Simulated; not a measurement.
The calculation used DFT PBE, scalar-relativistic, plane waves, PAW. Settings: cutoff 420 eV, Γ-centred meshes spaced at most about 0.3 Å⁻¹, and about 0.25 Å⁻¹ or finer for metals (2π included), Gaussian smearing. No spin polarisation in the final relaxations.

These are static total energies at zero pressure.

Compare these two cells of Cu3Sn2, each relaxed at this level.

A.

```
CELL_PARAMETERS angstrom
2.33528 -2.29345 0.00000
2.33528 2.29345 0.00000
-0.98063 0.00000 8.24291
ATOMIC_POSITIONS crystal
Cu 0.76529 0.76529 0.56181
Cu 0.23471 0.23471 0.43819
Cu 0.00000 0.00000 0.00000
Sn 0.64048 0.64048 0.22306
Sn 0.35952 0.35952 0.77694
```

B.

```
CELL_PARAMETERS angstrom
3.69858 0.00000 0.00000
-1.84929 3.20306 0.00000
0.00000 0.00000 16.56318
ATOMIC_POSITIONS crystal
Cu 0.33333 0.66667 0.96142
Cu 0.33333 0.66667 0.11387
Cu 0.33333 0.66667 0.30994
Cu 0.66667 0.33333 0.03858
Cu 0.66667 0.33333 0.69006
Cu 0.66667 0.33333 0.88613
Sn 0.33333 0.66667 0.58487
Sn 0.33333 0.66667 0.78998
Sn 0.66667 0.33333 0.21002
Sn 0.66667 0.33333 0.41513
```

Question: Which form is favoured at zero pressure, and by what margin per atom?

Answer: A is lower, by 69 meV/atom. A has space group C2/m (No. 12), 17.7 Å³/atom and no gap on its mesh; B has space group P-3m1 (No. 164), 19.6 Å³/atom and no gap. Counting all near atoms (those within 1.25 times the shortest distance at each site; a plus sign parts nearer from farther groups; a slash parts the counts of unlike sites), A has Cu 9/2+4+4, Sn 12 and B has Cu 6+1/7/7+1, Sn 3+1/7. The denser one is the lower, and pressure would at first widen the difference. Even the lower one lies +0.16 eV/atom against the reference forms of the elements (uncorrected), so neither is stable at this level. In A, Cu on a site of symmetry m has 4 Cu at 2.51–2.57 Å, 4 Sn at 2.75–2.91 Å, 1 Sn at 3.12 Å and 4 Cu at 3.27 Å; around Cu on a site of symmetry 2/m lie 2 Sn at 2.64 Å, 4 Sn at 2.97 Å, 4 Cu at 3.27 Å and 2 Sn at 3.33 Å; Sn has 8 Cu at 2.64–3.12 Å, 4 Sn at 3.27 Å and 1 Cu at 3.33 Å. In B, Cu on its first site is surrounded by 7 Cu at 2.47–2.52 Å and 1 Sn at 2.84 Å; Cu on its second site has 4 Cu at 2.47–2.52 Å and 3 Sn at 2.66 Å; around Sn on its first site lie 3 Cu at 2.76 Å; 2 more sites not described. Both come from invented guesses.

Cells relaxed within their symmetry can be saddle points.

Timing: of two of the runs behind this (PBE cell relaxation; inputs of 5 to 10 atoms), the shorter needed 5.5 min of wall time and the longer 7 min, on one thread of Intel Xeon 6975P-C (Granite Rapids). Launch command: `dft run input.yaml --threads 1 --pin off --max-ram 2560MiB --backend cpu --events-out ev --progress --plain --runs-dir out`. The hosts were shared with other jobs. The program was a development build.
